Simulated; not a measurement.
The calculation used DFT PBE, scalar-relativistic, plane waves, PAW. All cells share a 420 eV cutoff and Γ-centred k meshes spaced at most about 0.3 Å⁻¹ (about 0.25 or finer for metals, 2π included). No spin polarisation.

Each guess is relaxed in cell and atoms at zero pressure, on a coarse mesh first where it starts far from rest and then on a converged one. The steps can't lower the symmetry of the start, but it can rise. Energies are static (0 K, no zero-point motion).

Two unrelaxed guesses for Al₅As:

A.

```yaml
crystal:
  lattice:
    - [5.60558, 0.00000, 0.00000]
    - [0.00000, 5.60558, 0.00000]
    - [0.00000, 0.00000, 3.81811]
  atoms:
    - { symbol: Al, position: [0.23494, 0.50000, 0.00000] }
    - { symbol: Al, position: [0.76506, 0.50000, 0.00000] }
    - { symbol: Al, position: [0.50000, 0.23494, 0.00000] }
    - { symbol: Al, position: [0.50000, 0.76506, 0.00000] }
    - { symbol: Al, position: [0.00000, 0.00000, 0.50000] }
    - { symbol: As, position: [0.50000, 0.50000, 0.00000] }
```

B.

```yaml
crystal:
  lattice:
    - [3.33245, -3.37315, 0.00000]
    - [3.33245, 3.37315, 0.00000]
    - [0.00000, 0.00000, 5.27744]
  atoms:
    - { symbol: Al, position: [0.00000, 0.00000, 0.00000] }
    - { symbol: Al, position: [0.32335, 0.67665, 0.23850] }
    - { symbol: Al, position: [0.67665, 0.32335, 0.23850] }
    - { symbol: Al, position: [0.32335, 0.67665, 0.76150] }
    - { symbol: Al, position: [0.67665, 0.32335, 0.76150] }
    - { symbol: As, position: [0.00000, 0.00000, 0.50000] }
```

Question: Where do they end, and which end is lower?

Answer: B ends lower, by 0.46 eV/atom. A: P4/mmm at 20.0 Å³/atom → P4/mmm at 26.5 Å³/atom; B: Cmmm at 19.8 Å³/atom → P6/mmm at 17.9 Å³/atom. Counting Al atoms around As (those within 1.25 times the shortest such distance or 1.15 times the sum of covalent radii, 1.27 where that leaves under three; a plus sign parts nearer from farther groups), the end of A has As 4 and the end of B has As 2+12. End of A. Conventional cell: a = 7.737 Å, c = 2.660 Å. Around Al on a site of symmetry m2m lie 1 As at 2.56 Å and 3 Al at 2.62–2.66 Å; around Al on a site of symmetry 4/mmm lie 2 Al at 2.66 Å; around As lie 4 Al at 2.56 Å and 2 As at 2.66 Å. End of B. Conventional cell: a = 4.699 Å, c = 5.604 Å. Around Al on a site of symmetry 3m lie 5 Al at 2.71–2.82 Å, 3 Al at 3.05 Å and 3 As at 3.06 Å; Al on a site of symmetry 6/mmm has 2 As at 2.80 Å and 12 Al at 3.05 Å; around As lie 2 Al at 2.80 Å and 12 Al at 3.06 Å.

Ends held by symmetry can be saddle points. Neither end is the lowest form computed: that has space group Pmm2 (No. 25) and lies 223 meV/atom below the better end. Even the lowest of the cells shown lies +0.20 eV/atom against the elements. Some types were kept out of the candidates beforehand, so the set may lack a known form.
